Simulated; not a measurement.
# Hg2SO (ordering on zincblende) by several functionals

All numbers come from an electronic-structure code. The calculation is non-magnetic, and the structure need not be a phase that has been made.

Structure: Hg2SO, ordered on the zincblende lattice (P-4m2) with 4 atoms a cell, at its r2SCAN minimum. The symmetry is P-4m2 (No. 115, tetragonal); conventional cell a = 3.983 Å, c = 5.415 Å, 21.47 Å³ an atom. O has 4 Hg at 2.29 Å; Hg has 2 O at 2.29 Å and 2 S at 2.54 Å; S has 4 Hg at 2.54 Å.

```
CELL_PARAMETERS angstrom
3.98265 0.00000 0.00000
0.00000 3.98265 0.00000
0.00000 0.00000 5.41479
ATOMIC_POSITIONS crystal
O 0.00000 0.00000 0.00000
Hg 0.00000 0.50000 0.79003
S 0.50000 0.50000 0.50000
Hg 0.50000 0.00000 0.20997
```

Gaps on the r2SCAN cell, each the least over its mesh and the special points:

| level | k mesh | gap (eV) | kind | edges | least direct gap (eV) | rough cost |
| --- | --- | --- | --- | --- | --- | --- |
| PBE | 6×6×6 | 0 | – | – | – | 40 core-seconds |
| PBE+SOC | 6×6×6 | 0.13 | indirect | Γ–X (0.33) → Γ | 0.16 | 2.3 core-minutes |
| r2SCAN | 6×6×6 | 0 | – | – | – | 50 core-seconds |

All runs use a smearing of 0.02 eV.
Wave cutoffs: 420 eV, 500 eV (r2SCAN).
Costs come from shared machines and give only the order; PBE's includes the band path.

With r2SCAN the gap closes, the bands meeting at Γ. PBE+SOC gives an indirect gap of 0.13 eV, from Γ–X (0.33 of the way from Γ) to Γ; the least direct gap is 0.16 eV at Γ. With so small a gap spin-orbit coupling can invert the bands, which the size of the gap doesn't show: the edges may have crossed and parted again.

Direct and least gap lie within 0.04 eV at some levels, so the kind of gap isn't settled.

Only the levels marked +SOC include spin-orbit coupling.
